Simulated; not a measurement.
The elements of this relaxed trial crystal are hidden behind letters.

```
lattice vectors (Å)
   3.1522   -3.7831    0.0000
   3.1522    3.7831    0.0000
   0.0000    0.0000    6.2378
fractional positions
X 0.5039 0.7613 0.1406
X 0.4961 0.2387 0.1406
X 0.2387 0.4961 0.8594
X 0.7613 0.5039 0.8594
X 0.0039 0.2613 0.3594
X 0.7387 0.9961 0.6406
X 0.9961 0.7387 0.3594
X 0.2613 0.0039 0.6406
Z 0.0000 0.0000 0.0000
Z 0.5000 0.5000 0.5000
```

All numbers below come from DFT PBE, scalar-relativistic, plane waves, PAW. The final run on the 10-atom cell used 420 eV, a Γ-centred 6×6×6 mesh, 0.10 eV smearing and no spin polarisation.

| Quantity | Value |
| --- | --- |
| Space group | Ccce (No. 68) |
| Conventional cell | a = 6.304 Å, b = 7.566 Å, c = 6.238 Å |
| Volume per atom | 14.88 Å³ |
| Density | 6.61 g/cm³ |
| Energy over the elements | +0.07 eV/atom |
| Gap on the 6×6×6 mesh of the 10-atom cell | 0 eV (a metal) |

Energies are uncorrected and count from the elements' standard states at the same level.

**Question.** X is a p-block element of period 3 and Z is a d-block element of period 6. Which elements are they?

**Answer.** X = Si, Z = W, so the formula is Si4W. Density times volume gives a mean mass of 6.61 × 14.88/1.6605 = 59.2 u per atom, and this set has 59.2 u. Among the elements that the hints allow, noble gases aside, only these give it. Si is surrounded by 2 Si at 2.36–2.42 Å, 2 Si at 2.57–2.62 Å, 2 W at 2.58–2.66 Å, 2 Si at 2.80–2.83 Å and 1 W at 3.06 Å; W is surrounded by 8 Si at 2.58–2.66 Å and 4 Si at 3.06 Å.

Spin–orbit coupling, which can matter for W, is left out. A later test with randomly moved atoms came back to the same energy, though modes that don't fit the test's cell weren't probed.

Run times: of two of the runs behind this (PBE cell relaxation; inputs of 10 atoms), the shorter took 59 s of wall time and the longer 97 s, on one thread of Arm Neoverse V2. Launch command: `dft run input.yaml --threads 1 --pin off --max-ram 2560MiB --backend cpu --events-out ev --progress --plain --runs-dir out`. The hosts were shared, and the program was a development build.
